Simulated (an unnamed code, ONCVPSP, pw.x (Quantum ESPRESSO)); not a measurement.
**pw.x on bcc Mo: one setting changed**

Potential: optimised norm-conserving Vanderbilt (ONCV), ONCVPSP 4.0.1.1 (patched build), PBE; core [Ar] 3d10, reference 4s2 4p6 4d5 5s0.75 5p0.25; waves: 4s+5s: rc 1.95 bohr, ncon 4, nbas 7, qcut 7.2 1/bohr, 2 projectors; 4p+5p: rc 2.15 bohr, ncon 4, nbas 7, qcut 5.3 1/bohr, 2 projectors; 4d: rc 2.45 bohr, ncon 4, nbas 9, qcut 5.4 1/bohr, 2 projectors, debl 3.9 Ha; local part: polynomial inside 1.45 bohr (lpopt 5, dvloc0 0 Ha); core correction: Teter function fitted to the true core (icmod 2), fcfact 0.2.

The reference run (k-mesh 15³, cutoffs 50/200 Ry, Fermi–Dirac 0.01 Ry, mixing_beta 0.4, conv_thr 1e-9, no spin) gives 2.32 GPa at 15.802 Å³/atom, where all-electron LAPW gives -0.00 GPa. This run, with its own iteration cap, changes smearing to box, a wrong or extreme entry chosen on purpose.

```
&control
  calculation='scf', prefix='x', pseudo_dir='./', outdir='./tmp', tstress=.true., disk_io='none'
/
&system
  ibrav=0, nat=1, ntyp=1, ecutwfc=50, ecutrho=200, nbnd=15,
  occupations='smearing', smearing='box', degauss=0.01
/
&electrons
  conv_thr=1e-09, mixing_beta=0.4, electron_maxstep=70
/
ATOMIC_SPECIES
Mo 1.0 Mo.UPF
CELL_PARAMETERS angstrom
  -1.58082582 1.58082582 1.58082582
  1.58082582 -1.58082582 1.58082582
  1.58082582 1.58082582 -1.58082582
ATOMIC_POSITIONS crystal
Mo 0.0000 0.0000 0.0000
K_POINTS automatic
15 15 15 0 0 0
```

```bash
pw.x < Mo.scf.in > Mo.scf.out
```

Problem. How does the run end?

Solution. It stops with "set_occupations: smearing box unknown".

```
Error in routine  set_occupations (1):
      smearing box unknown
```

The run took about 0.5 s on one core of a shared host (Intel(R) Xeon(R) Platinum 8259CL CPU @ 2.50GHz, 48 threads, 187 GiB, load 57).

Quantum ESPRESSO was version 7.5.
